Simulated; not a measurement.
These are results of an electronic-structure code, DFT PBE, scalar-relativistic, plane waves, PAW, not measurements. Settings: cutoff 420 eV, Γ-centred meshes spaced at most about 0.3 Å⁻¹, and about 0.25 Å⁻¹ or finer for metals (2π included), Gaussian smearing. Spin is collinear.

Each guess is relaxed in cell and atoms at zero pressure, on a coarse mesh first where it starts far from rest and then on a converged one. The steps can't lower the symmetry of the start, but it can rise. Energies are static (0 K, no zero-point motion).

Two unrelaxed guesses for CaAlO₄:

A.

```
Ca Al O
1.0
     3.56241    0.00000    0.00000
     0.00000    3.56241    0.00000
     0.00000    0.00000    5.38153
Ca Al O
1 1 4
Cartesian
  0.0000 0.0000 0.0000
  1.7812 1.7812 2.6908
  1.7812 0.0000 3.8553
  0.0000 1.7812 1.5263
  1.7812 0.0000 1.5263
  0.0000 1.7812 3.8553
```

B.

```
Ca Al O
1.0
     4.30638    0.00000    0.00000
     0.00000    4.30638    0.00000
     0.00000    0.00000    4.30638
Ca Al O
1 1 4
Direct
  0.00000 0.00000 0.00000
  0.50000 0.50000 0.50000
  0.74959 0.74959 0.74959
  0.25041 0.25041 0.74959
  0.25041 0.74959 0.25041
  0.74959 0.25041 0.25041
```

**Question.** Do they relax into the same structure? If not, which is lower?

**Answer.** No. A ends lower, by 40 meV/atom. A: P4/mmm at 11.4 Å³/atom → P4/mmm at 10.7 Å³/atom; B: P-43m at 13.3 Å³/atom → P-43m at 16.4 Å³/atom. Counting O atoms around Al and Ca (those within 1.25 times the shortest such distance or 1.15 times the sum of covalent radii), the end of A has Ca 8, Al 8 and the end of B has Ca 4, Al 4. End of A. Conventional cell: a = 3.326 Å, c = 5.816 Å. Around Ca lie 8 O at 2.36 Å; around Al lie 8 O at 2.07 Å; O has 2 Al at 2.07 Å, 5 O at 2.35–2.46 Å and 2 Ca at 2.36 Å. End of B. Conventional cell: a = 4.620 Å. Ca has 4 O at 2.25 Å; around Al lie 4 O at 1.76 Å; O has 1 Al at 1.76 Å and 1 Ca at 2.25 Å.

Ends held by symmetry can be saddle points. Another magnetic order may lie lower.
